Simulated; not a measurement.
Start of a relaxation of NbAg3Te3:

```cif
data_structure
_symmetry_space_group_name_H-M 'Pmmm'
_symmetry_Int_Tables_number 47
_cell_length_a 4.7105
_cell_length_b 5.7824
_cell_length_c 7.3027
_cell_angle_alpha 90.000
_cell_angle_beta 90.000
_cell_angle_gamma 90.000
_cell_volume 198.91
loop_
_atom_site_label
_atom_site_type_symbol
_atom_site_symmetry_multiplicity
_atom_site_Wyckoff_symbol
_atom_site_fract_x
_atom_site_fract_y
_atom_site_fract_z
_atom_site_occupancy
Nb1 Nb 1 b 0.50000 0.00000 0.00000 1
Ag1 Ag 2 r 0.00000 0.50000 0.71910 1
Ag2 Ag 1 e 0.00000 0.50000 0.00000 1
Te1 Te 1 h 0.50000 0.50000 0.50000 1
Te2 Te 2 q 0.00000 0.00000 0.32917 1
```

Method: DFT PBE, scalar-relativistic, plane waves, PAW. Cutoff 420 eV, Gaussian smearing, Γ-centred meshes. Cell and atoms relax first on a coarse mesh, the cell is then made exact in the group found at 0.06 to 0.08 Å, and last on a converged mesh; the steps can't lower the symmetry of their start. No spin polarisation.

A guess keeps its type if space group and coordination stay and the shape of the cell changes little (axis ratios within about 15 %, angles within 6°); the volume may change.

Q: Does this structure survive the relaxation?

A: It doesn't keep its type. The symmetry stays Pmmm (No. 47). The volume per atom shrinks by 4.3 %, from 28.4 to 27.2 Å³. The shortest distance goes from 2.05 Å (Ag–Ag) to 2.77 Å (Nb–Te). Counting neighbours within 15 % of an atom's shortest distance, the start has Ag 1/2, Nb 8, Te 1/4 and the end Ag 5/6, Nb 8, Te 4. In detail, at the end Nb has 4 Te at 2.77 Å, 4 Ag at 3.18 Å and 2 Nb at 3.35 Å; Ag on a site of symmetry mm2 has 4 Te at 2.79–2.88 Å, 1 Ag at 2.90 Å and 2 Ag at 3.35 Å; Te on a site of symmetry mmm has 4 Ag at 2.88 Å and 2 Te at 3.35 Å; 2 more sites not described.

```
Nb Ag Te
1.0
     3.35373    0.00000    0.00000
     0.00000    5.40675    0.00000
     0.00000    0.00000   10.49731
Nb Ag Te
1 3 3
Direct
  0.50000 0.00000 0.00000
  0.00000 0.50000 0.72330
  0.00000 0.50000 0.27670
  0.00000 0.50000 0.00000
  0.50000 0.50000 0.50000
  0.00000 0.00000 0.20999
  0.00000 0.00000 0.79001
```

The last run used a 10×6×4 mesh (in the run's order of axes) for its 7-atom cell and Gaussian smearing of 0.10 eV. These runs have no spin–orbit coupling, which can matter for Te. A structure relaxed within its symmetry needn't be a true minimum. Another cell of the same search, in R3m, lies 61 meV/atom lower, so this cell isn't the stable form at this level.

In counts of neighbours, a slash parts the counts of unlike sites.

Timing: 5 of the runs behind this (inputs of 7 atoms; 1 unconverged or failed) lasted 30 s to 5.2 min of wall time each (median 98 s), on 1 to 4 threads of AMD EPYC 7R43 (Zen 3). Among them: PBE single point, 64 s on one thread; PBE cell relaxation (3 runs), 30 s to 5.2 min each on 1 to 4 threads. Launch command of the longest: `dft run input.yaml --threads 1 --pin off --max-ram 2560MiB --backend cpu --events-out ev --progress --plain --runs-dir out`. This isn't a like-for-like benchmark. The hosts were shared, and the program was a development build.
